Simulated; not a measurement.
# The valence band of BAs as photoemission sees it, part 3 of 4

Wanted: projected DOS of BAs, weighted into photoemission and X-ray emission spectra, at several levels of theory.

DFT, r2SCAN, plane-wave PAW, default files, scalar-relativistic (the session's first sound run).

So far. Step 2 (Self-consistent run, DOS and bands): At this level the gap is 1.37 eV on the path. Step 4 (With PBEsol): At this level the gap is 1.08 eV on the path.

**5. With LDA**

This step: DFT, LDA, plane-wave PAW, default files, scalar-relativistic.

The run is repeated with LDA on the same cell, to see how much the levels hang on the functional.

input.yaml

```yaml
crystal:
  lattice:
    - [0.0, 2.3885, 2.3885]
    - [2.3885, 0.0, 2.3885]
    - [2.3885, 2.3885, 0.0]
  atoms:
    - { symbol: As, position: [0.75, 0.75, 0.75] }
    - { symbol: B, position: [0.0, 0.0, 0.0] }
kpoints:
  mp_grid: { grid: [14, 14, 14] }
  band_path:
    path:
      - [[0.0, 0.0, 0.0], [-0.5, -0.5, 0.0], [-0.375, -0.375, 0.25]]
      - [[-0.375, 0.0, 0.375], [0.0, 0.0, 0.0], [0.0, 0.0, 0.5], [-0.5, -0.25, 0.25], [-0.5, -0.5, 0.0]]
    npoints: 15
scf:
  occupations: { method: fermi_dirac, width: 0.05 }
  n_extra_bands: 8
hamiltonian:
  xc: lda
  pseudopotentials: { kind: paw }
output:
  forces: true
  stress: true
  dos:
    projected: true
    de: 0.05
    e_range: [-28, 12]
    nscf_kmesh: { grid: [24, 24, 24] }
  fatbands: true
```

On the command line:

```sh
$ dft run input.yaml --threads 2 --pin off --max-ram 4096MiB --backend cpu --events-out ev --progress --plain --runs-dir out
```

Numbers of over 12 decimals in the logs are rounded to 6 here.

Log:

```text
[...]
Crystal: 2 atoms, lattice volume = 27.252 Å³
Basis set: ecut = 420 eV, 531 PW (Γ)
Bands: 17, of which v1, the nominal top of the filled ones, is band 9 counted from 1 (8 counted from 0)
Symmetry: 24 space group operations
[...]
k-points: 104 of 2744 (time reversal used)
[...]
SCF iter   1: F=—  HF=-4923.524345 eV  |F-HF|=—  |Δ(HF+E_count)|=         —  Δρ=7.23e-3  dr2=1.46e-2  ethr=1.77e-3  ⟨swp⟩=5.3  Hψ=9615  notcnv=0  defer=6
[...]
SCF iter   6: F=-4923.519550 eV  HF=-4923.519550 eV  |F-HF|=2.72e-10  |Δ(HF+E_count)|=   8.98e-9  Δρ=3.42e-6  dr2=1.44e-9  ethr=5.56e-10  ⟨swp⟩=7.7  Hψ=7830  notcnv=0
SCF 1 converged in 6 iterations: F = -4923.519550 eV  dr2 = 1.44e-9
[...]
SCF converged after 6 iterations
Free energy (F): -4923.519550 eV
[...]
Internal energy: -4923.519550 eV  (E = F + TS)
E sigma→0 (E₀):  -4923.519550 eV
Entropy (-TS):   -0.000000 eV (-0.000 meV/atom)
Fermi energy:    11.392734 eV
[...]
--- Stress (GPa, compression-positive) ---
       -3.925445      -0.000000      -0.000000
       -0.000000      -3.925445       0.000000
       -0.000000       0.000000      -3.925445
  P = ⅓ Tr σ = -3.9254 GPa (-39.254 kbar)
--- Band table (eV; the first three rows and the last of 104) ---
  k-point 0: bands = [... 5 lower, -4.5510, 10.8404, 10.8404, 10.8404, 14.0937, 14.0937, 14.0937, 15.4873, ... 4 higher]
  k-point 1: bands = [... 5 lower, -4.4673, 10.0430, 10.6756, 10.6756, 14.2196, 14.3100, 14.3100, 15.9601, ... 4 higher]
  k-point 2: bands = [... 5 lower, -4.2185, 8.4633, 10.3007, 10.3007, 14.1592, 14.8014, 14.8014, 17.0507, ... 4 higher]
  k-point 103: bands = [... 5 lower, -0.2850, 2.8841, 5.4131, 5.6869, 15.6271, 15.9957, 18.2727, 18.3279, ... 4 higher]
```

Run time: 4.1 s. Hardware: 2 threads of Intel Xeon 6975P-C (Granite Rapids), shared host; peak memory 0.42 GiB.

Numbers from this step:

```
free energy       : -4923.5196 eV
Fermi energy      : 11.39 eV
gap by band count : 1.149 eV
pressure          : -3.925 GPa
gap on the path   : 1.129 eV
```

Electronic bands along the path, in eV, zero at the Fermi level; v1 is the highest filled band, c1 the lowest empty one:

| point | v4 | v3 | v2 | v1 | c1 | c2 | c3 | c4 |
| --- | --- | --- | --- | --- | --- | --- | --- | --- |
| Γ | -15.95 | -0.56 | -0.56 | -0.56 | 2.70 | 2.70 | 2.70 | 4.09 |
| 0.47 of the way | -14.78 | -4.26 | -3.07 | -3.07 | 1.16 | 4.21 | 6.43 | 6.43 |
| X | -11.83 | -8.97 | -4.63 | -4.63 | 0.78 | 0.87 | 10.70 | 10.70 |
| 0.53 of the way | -11.80 | -8.85 | -5.55 | -4.45 | 1.00 | 2.35 | 9.96 | 10.06 |
| U | -11.87 | -8.59 | -6.52 | -4.03 | 1.44 | 4.92 | 8.60 | 9.10 |
| jump to K | -11.87 | -8.59 | -6.52 | -4.03 | 1.44 | 4.92 | 8.60 | 9.10 |
| 0.47 of the way | -14.28 | -6.00 | -4.62 | -1.85 | 3.34 | 4.53 | 5.40 | 6.38 |
| Γ | -15.95 | -0.56 | -0.56 | -0.56 | 2.70 | 2.70 | 2.70 | 4.09 |
| 0.47 of the way | -15.08 | -5.09 | -1.61 | -1.61 | 2.52 | 3.99 | 3.99 | 7.03 |
| L | -13.10 | -9.30 | -2.37 | -2.37 | 2.12 | 4.21 | 4.21 | 8.16 |
| 0.53 of the way | -12.47 | -8.72 | -5.30 | -3.78 | 3.42 | 4.25 | 6.98 | 8.45 |
| W | -11.67 | -8.48 | -6.05 | -5.76 | 4.64 | 5.30 | 6.15 | 6.49 |
| 0.47 of the way | -11.75 | -8.74 | -5.44 | -5.31 | 2.48 | 2.54 | 8.88 | 9.11 |
| X | -11.83 | -8.97 | -4.63 | -4.63 | 0.78 | 0.87 | 10.70 | 10.70 |

Of the projections kept (As s, As p, B s, B p, not projected), the largest for each band there; the rest of the weight can lie on other orbitals:

| point | v4 | v3 | v2 | v1 | c1 | c2 | c3 | c4 |
| --- | --- | --- | --- | --- | --- | --- | --- | --- |
| Γ | As s 0.59 | B p 0.56 | B p 0.56 | B p 0.56 | As p 0.57 | As p 0.57 | As p 0.57 | B s 0.57 |
| X | As s 0.65 | As p 0.59 | As p 0.51 | As p 0.51 | B p 0.56 | B s 0.48 | B p 0.48 | B p 0.48 |
| U | As s 0.66 | As p 0.54 | As p 0.54 | As p 0.51 | B p 0.31 | B p 0.36 | As p 0.45 | not projected 0.29 |
| K | As s 0.66 | As p 0.54 | As p 0.54 | As p 0.51 | B p 0.31 | B p 0.36 | As p 0.45 | not projected 0.29 |
| Γ | As s 0.59 | B p 0.56 | B p 0.56 | B p 0.56 | As p 0.57 | As p 0.57 | As p 0.57 | B s 0.57 |
| L | As s 0.60 | As p 0.55 | B p 0.51 | B p 0.51 | B s 0.47 | As p 0.44 | As p 0.44 | not projected 0.67 |

The electronic bands as a text plot (rows in eV, shown from -8.6 to 4.1 only):

```
    3.8 |  +   +                 + +      +++      +++  +   +
    3.3 | +     +              +++++++   +           +++
    2.8 |+       +      +    ++     +++++++++      ++        +
    2.2 | ++      +    +    +                ++++++          +
    1.7 |   ++            ++                                  +
    1.2 |     ++   ++ ++++                                     +
    0.7 |       +++++++                                         +
    0.1 |
   -0.4 |                            ***
   -0.9 |**                       ********
   -1.4 |  *                     *  **  * ***
   -2.0 |   *                  **  **    *   **
   -2.5 |    *                *                ******
   -3.0 |    **             **    **               * *
   -3.6 |      **         **     **       *         * *
   -4.1 |     *  **      *                 *           *
   -4.6 |          ******       **                   *  *      **
   -5.1 |      *       *       *            *         *  *   ***
   -5.7 |       *       *     *                        *  ****
   -6.2 |                *  **  *                       ****
   -6.7 |        *        **   *             *
   -7.2 |         *           *               *
   -7.8 |                   **
   -8.3 |          *      **                   *        ****
         Γ           X  U|K            Γ         L        W     X
```

The DOS has structure finer than the step of the table below, so its rows give means over 1 eV, whole bins alone (the curve runs from -17.4 to 12.0 eV). Peaks (eV: height): total -8.4: 1.78, 2.7: 1.73, 4.1: 1.70, 4.6: 1.68; As 4p -8.4: 0.912, -4.5: 0.583, 4.1: 0.661, 8.4: 0.396; B 2p -4.5: 0.519, 2.7: 0.642, 4.1: 0.554, 8.4: 0.337; As 4s -11.8: 0.587, 2.7: 0.260, 4.6: 0.135; B 2s -8.4: 0.618, 2.7: 0.306, 4.6: 0.246, 8.4: 0.147.

DOS against E, zero at the Fermi level; means over each step; values in states/eV/cell:

| E (eV) | total | As 4p | B 2p | As 4s | B 2s | As 3d |
| --- | --- | --- | --- | --- | --- | --- |
| -16 | 0.0487 | 0.00227 | 0.00303 | 0.0266 | 0.0166 | 1.7e-7 |
| -15 | 0.250 | 0.0246 | 0.0361 | 0.125 | 0.0639 | 8.8e-6 |
| -14 | 0.415 | 0.0450 | 0.0816 | 0.207 | 0.0798 | 4.8e-5 |
| -13 | 0.710 | 0.0527 | 0.163 | 0.394 | 0.0981 | 1.5e-4 |
| -12 | 0.576 | 0.0198 | 0.163 | 0.359 | 0.0319 | 1.1e-4 |
| -11 | 0 | 0 | 0 | 0 | 0 | 0 |
| -10 | 0 | 0 | 0 | 0 | 0 | 0 |
| -9 | 0.463 | 0.246 | 0.0658 | 0.0120 | 0.136 | 2.6e-4 |
| -8 | 0.779 | 0.386 | 0.110 | 0.0527 | 0.226 | 5.6e-4 |
| -7 | 0.329 | 0.154 | 0.0721 | 0.0374 | 0.0633 | 2.2e-4 |
| -6 | 0.767 | 0.389 | 0.283 | 0.0332 | 0.0582 | 4.8e-4 |
| -5 | 0.935 | 0.459 | 0.386 | 0.0291 | 0.0560 | 7.1e-4 |
| -4 | 1.10 | 0.537 | 0.492 | 0.0207 | 0.0404 | 9.3e-4 |
| -3 | 0.956 | 0.462 | 0.454 | 0.0118 | 0.0229 | 9.8e-4 |
| -2 | 0.526 | 0.247 | 0.261 | 0.00477 | 0.00915 | 6.5e-4 |
| -1 | 0.150 | 0.0670 | 0.0790 | 8.6e-4 | 0.00167 | 2.3e-4 |
| 0 | 6.6e-5 | 1.3e-5 | 2.4e-5 | 9.3e-6 | 1.3e-5 | 8.6e-8 |
| 1 | 0.238 | 0.0491 | 0.0836 | 0.0310 | 0.0460 | 2.7e-4 |
| 2 | 0.705 | 0.156 | 0.256 | 0.0851 | 0.115 | 7.3e-4 |
| 3 | 1.26 | 0.257 | 0.501 | 0.166 | 0.173 | 0.00124 |
| 4 | 1.10 | 0.381 | 0.357 | 0.0663 | 0.118 | 8.1e-4 |
| 5 | 1.15 | 0.360 | 0.380 | 0.0835 | 0.116 | 6.9e-4 |
| 6 | 1.11 | 0.334 | 0.367 | 0.0774 | 0.0967 | 5.4e-4 |
| 7 | 0.834 | 0.262 | 0.259 | 0.0422 | 0.0778 | 3.7e-4 |
| 8 | 0.967 | 0.289 | 0.249 | 0.0320 | 0.0990 | 3.4e-4 |
| 9 | 0.556 | 0.172 | 0.163 | 0.0122 | 0.0373 | 2.1e-4 |
| 10 | 1.01 | 0.132 | 0.122 | 0.0179 | 0.0302 | 1.6e-4 |
| 11 | 1.23 | 0.103 | 0.0908 | 0.0260 | 0.0240 | 1.3e-4 |

Maxima picked by a test of local sharpness, so broad peaks and shoulders can be missing; peaks within 0.45 eV of a curve's cut are left out. Valence peaks, by row:

| photon energy (eV) | binding energy (eV) | height (% of the maximum within 13 eV) | main shell | its share (%) |
| --- | --- | --- | --- | --- |
| 21.2 | 8.4 | 64.74 | As 4p | 59.3 |
| 21.2 | 4.2 | 100 | B 2p | 48.8 |
| 150 | 12.75 | 89.26 | As 4s | 69.6 |
| 150 | 8.4 | 100 | B 2s | 62 |
| 150 | 4.4 | 64.36 | As 4p | 50.61 |
| 900 | 12.65 | 100 | As 4s | 88.37 |
| 900 | 8.4 | 89.27 | As 4p | 69.5 |
| 900 | 4.3 | 88.73 | As 4p | 88.14 |
| 1487 | 12.65 | 100 | As 4s | 91.32 |
| 1487 | 8.4 | 74.32 | As 4p | 71.69 |
| 1487 | 4.3 | 75.92 | As 4p | 88.47 |
| 8048 | 12.55 | 100 | As 4s | 97.84 |
| 8048 | 8.3 | 30 | As 4p | 52.18 |
| 8048 | 4.45 | 27.42 | As 4p | 72.68 |

Spectra as before, but with a recipe of its own (widths, and in some runs the light), which changes peak heights and what is resolved: Gaussian 0.6 eV, Lorentzian 0.2 eV plus 0.03 times the binding energy, linear light, analyser at 30°, Fermi edge at 300 K; some photon energies differ too.

Side by side:

| quantity | this run | base run | difference |
| --- | --- | --- | --- |
| gap on the path (eV) | 1.129 | 1.371 | -0.242 |

One result that differs is the gap on the path, 1.13 eV against 1.37 eV.

At this level the gap is 1.13 eV on the path.

**6. Another volume**

This step: DFT, r2SCAN, plane-wave PAW, default files, scalar-relativistic.

A changed volume shows how band widths and levels follow the bond length.

The cell differs from the one that the last finished run ended in (a 3.378 → 3.285 Å, b 3.378 → 3.285 Å, c 3.378 → 3.285 Å).

Edit input.yaml of step 5 so:

```diff
@@ -2,5 +2,5 @@
   lattice:
-    - [0.0, 2.3885, 2.3885]
-    - [2.3885, 0.0, 2.3885]
-    - [2.3885, 2.3885, 0.0]
+    - [0.0, 2.3230284114, 2.3230284114]
+    - [2.3230284114, 0.0, 2.3230284114]
+    - [2.3230284114, 2.3230284114, 0.0]
   atoms:
@@ -19,3 +19,3 @@
 hamiltonian:
-  xc: lda
+  xc: r2scan
   pseudopotentials: { kind: paw }
```

Log:

```text
[...]
Crystal: 2 atoms, lattice volume = 25.072 Å³
Basis set: ecut = 500 eV, 609 PW (Γ), exchange–correlation on 96×96×96 points (64 copies of the dense FFT grid, shifted against one another)
Bands: 17, of which v1, the nominal top of the filled ones, is band 9 counted from 1 (8 counted from 0)
Symmetry: 24 space group operations
[...]
k-points: 104 of 2744 (time reversal used)
[...]
SCF iter   1: F=—  HF=-5021.213394 eV  |F-HF|=—  |Δ(HF+E_count)|=         —  Δρ=5.79e-3  dr2=8.83e-3  dr2_τ=1.22e-1  ethr=1.77e-3  ⟨swp⟩=5.3  Hψ=9706  notcnv=0  defer=10
[...]
SCF iter   6: F=-5021.243804 eV  HF=-5021.243804 eV  |F-HF|=2.04e-9  |Δ(HF+E_count)|=   1.12e-8  Δρ=4.74e-6  dr2=2.32e-9  dr2_τ=9.89e-11  ethr=2.52e-10  ⟨swp⟩=7.3  Hψ=8825  notcnv=0
SCF 1 converged in 6 iterations: F = -5021.243804 eV  dr2 = 2.32e-9
[...]
SCF converged after 6 iterations
Free energy (F): -5021.243804 eV
[...]
Internal energy: -5021.243804 eV  (E = F + TS)
E sigma→0 (E₀):  -5021.243804 eV
Entropy (-TS):   -0.000000 eV (-0.000 meV/atom)
Fermi energy:    13.058058 eV
[...]
--- Stress (GPa, compression-positive) ---
       14.744952      -0.000000      -0.000000
        0.000000      14.744952       0.000000
       -0.000000       0.000000      14.744952
  P = ⅓ Tr σ = 14.7450 GPa (147.450 kbar)
--- Band table (eV; the first three rows and the last of 104) ---
  k-point 0: bands = [... 5 lower, -4.5550, 12.4318, 12.4318, 12.4318, 15.9748, 15.9748, 15.9748, 18.6820, ... 4 higher]
  k-point 1: bands = [... 5 lower, -4.4599, 11.5515, 12.2368, 12.2368, 16.2300, 16.2300, 16.2571, 19.0624, ... 4 higher]
  k-point 2: bands = [... 5 lower, -4.1767, 9.7960, 11.7988, 11.7988, 16.4124, 16.8010, 16.8010, 20.0464, ... 4 higher]
  k-point 103: bands = [... 5 lower, 0.5728, 3.3746, 6.2262, 6.5221, 17.6960, 18.3933, 20.8615, 20.8774, ... 4 higher]
```

Elapsed: 6.6 s, on 2 threads; peak memory 0.47 GiB.

This step gave:

- free energy: -5021.2438 eV
- Fermi energy: 13.06 eV
- gap by band count: 1.300 eV
- pressure: 14.74 GPa
- share of occupied states in no projected shell: 0.0042 of the occupied states in the window
- gap on the path: 1.28 eV

Electronic bands along the path, in eV, zero at the Fermi level; v1 is the highest filled band, c1 the lowest empty one:

| point | v3 | v2 | v1 | c1 | c2 | c3 | c4 |
| --- | --- | --- | --- | --- | --- | --- | --- |
| Γ | -0.63 | -0.63 | -0.63 | 2.91 | 2.91 | 2.91 | 5.62 |
| 0.47 of the way | -4.60 | -3.55 | -3.55 | 1.30 | 4.77 | 7.30 | 7.30 |
| X | -10.20 | -5.32 | -5.32 | 0.86 | 0.99 | 12.43 | 12.43 |
| 0.53 of the way | -10.06 | -6.36 | -5.12 | 1.12 | 2.63 | 11.45 | 11.71 |
| U | -9.75 | -7.44 | -4.64 | 1.60 | 5.57 | 9.75 | 10.57 |
| jump to K | -9.75 | -7.44 | -4.64 | 1.60 | 5.57 | 9.75 | 10.57 |
| 0.47 of the way | -6.64 | -5.29 | -2.12 | 3.94 | 5.00 | 6.16 | 7.39 |
| Γ | -0.63 | -0.63 | -0.63 | 2.91 | 2.91 | 2.91 | 5.62 |
| 0.47 of the way | -5.68 | -1.86 | -1.86 | 3.22 | 4.39 | 4.39 | 8.33 |
| L | -10.53 | -2.73 | -2.73 | 2.86 | 4.52 | 4.52 | 9.14 |
| 0.47 of the way | -10.01 | -5.52 | -4.00 | 3.77 | 4.61 | 7.58 | 9.59 |
| W | -9.65 | -6.91 | -6.59 | 5.09 | 6.32 | 6.77 | 7.32 |
| 0.47 of the way | -9.94 | -6.23 | -6.09 | 2.67 | 2.96 | 10.11 | 10.51 |
| X | -10.20 | -5.32 | -5.32 | 0.86 | 0.99 | 12.43 | 12.43 |

Of the projections kept (As s, As p, B s, B p, not projected), the largest for each band there; the rest of the weight can lie on other orbitals:

| point | v3 | v2 | v1 | c1 | c2 | c3 | c4 |
| --- | --- | --- | --- | --- | --- | --- | --- |
| Γ | B p 0.58 | B p 0.58 | B p 0.58 | As p 0.59 | As p 0.59 | As p 0.59 | B s 0.52 |
| X | As p 0.59 | As p 0.51 | As p 0.51 | B s 0.49 | B p 0.52 | B p 0.47 | B p 0.47 |
| U | As p 0.54 | As p 0.53 | As p 0.50 | B p 0.29 | B p 0.33 | As p 0.44 | not projected 0.30 |
| K | As p 0.54 | As p 0.53 | As p 0.50 | B p 0.29 | B p 0.33 | As p 0.44 | not projected 0.30 |
| Γ | B p 0.58 | B p 0.58 | B p 0.58 | As p 0.59 | As p 0.59 | As p 0.59 | B s 0.52 |
| L | As p 0.54 | B p 0.52 | B p 0.52 | B s 0.46 | As p 0.43 | As p 0.43 | not projected 0.72 |

The electronic bands as a text plot (rows in eV, shown from -8.6 to 5.6 only):

```
    5.3 |                +     + +                 ++   + ++
    4.7 |   + +                 + +          ++++++  +++ + +
    4.1 |  +   +                +++++     +++      ++ +++   +
    3.5 | +     +       +     ++  ++++   +++       +++
    2.9 |++      +           +      +++++   +++++++          +
    2.4 |  ++     +    +   ++                                 +
    1.8 |    +           ++                                   ++
    1.2 |     +++  ++++++                                      ++
    0.6 |        +++++
    0.0 |
   -0.6 |*                          *****
   -1.2 | *                      *** *  ***
   -1.8 |  *                        **     **
   -2.4 |   **                 **  **    *   ****
   -3.0 |    *                *   *              ****
   -3.6 |     *             **     *               * *
   -4.2 |      **         **     **       *         * *
   -4.8 |     *  **     **       *         *         * *
   -5.4 |      *   *****        *                       *      **
   -6.0 |              *       *            *         *  *   **
   -6.6 |       *       *     * *                      *  ***
   -7.1 |        *       *  ** *             *          ***
   -7.7 |         *       **  *
   -8.3 |                    *                *
         Γ           X  U|K            Γ         L        W     X
```

Maxima picked by a test of local sharpness, so broad peaks and shoulders can be missing; peaks within 0.45 eV of a curve's cut are left out. Valence peaks, by row:

| photon energy (eV) | binding energy (eV) | height (% of the maximum within 13 eV) | main shell | its share (%) |
| --- | --- | --- | --- | --- |
| 21.2 | 9.6 | 100 | As 4p | 58.84 |
| 21.2 | 7.05 | 69.27 | As 4p | 49.55 |
| 21.2 | 5.2 | 99.31 | B 2p | 51.97 |
| 150 | 14.15 | 53.29 | As 4s | 59.98 |
| 150 | 12.8 | 41.83 | As 4s | 78.99 |
| 150 | 9.6 | 100 | B 2s | 57.13 |
| 150 | 7 | 35.97 | As 4p | 50.86 |
| 150 | 5.2 | 44.47 | As 4p | 54.36 |
| 1487 | 14.15 | 76.34 | As 4s | 86.59 |
| 1487 | 12.75 | 72.06 | As 4s | 96.11 |
| 1487 | 9.6 | 100 | As 4p | 75.35 |
| 1487 | 7.05 | 52.71 | As 4p | 83.38 |
| 1487 | 5.2 | 65.19 | As 4p | 88.94 |
| 8048 | 14.1 | 98.58 | As 4s | 95.81 |
| 8048 | 12.75 | 100 | As 4s | 98.87 |
| 8048 | 9.6 | 56.12 | As 4p | 65.55 |
| 8048 | 7.05 | 31.47 | As 4p | 68.19 |
| 8048 | 5.25 | 35.91 | As 4p | 78.53 |

Spectra as before, but with a recipe of its own (widths, and in some runs the light), which changes peak heights and what is resolved: Gaussian 0.1 eV, Lorentzian 0.1 eV plus 0 times the binding energy, unpolarised light, analyser at 54.7°, Fermi edge at 300 K; some photon energies differ too.

Side by side:

| quantity | this run | base run | difference |
| --- | --- | --- | --- |
| gap on the path (eV) | 1.28 | 1.371 | -0.0910 |

The two runs differ clearly in the gap on the path: 1.28 eV against 1.37 eV.

[end of part 3 of 4]

[Logs are printed without paths, hosts, clocks, repeated set-up lines and the standing remarks that a program may print on its own settings, such as how far it seeks lower states.]

[Hosts, paths, dates, database ids (printed as entryN), source tags and the programs' standing remarks are cut or masked in the printed files.]

[Maps of the electrostatic potential energy from the program leave out the sawtooth potential of an applied field or a dipole correction, so their vacuum need not be flat; work functions include it.]

[Peak lists hold at most the 14 tallest peaks of each spectrum; further lines can be left out.]
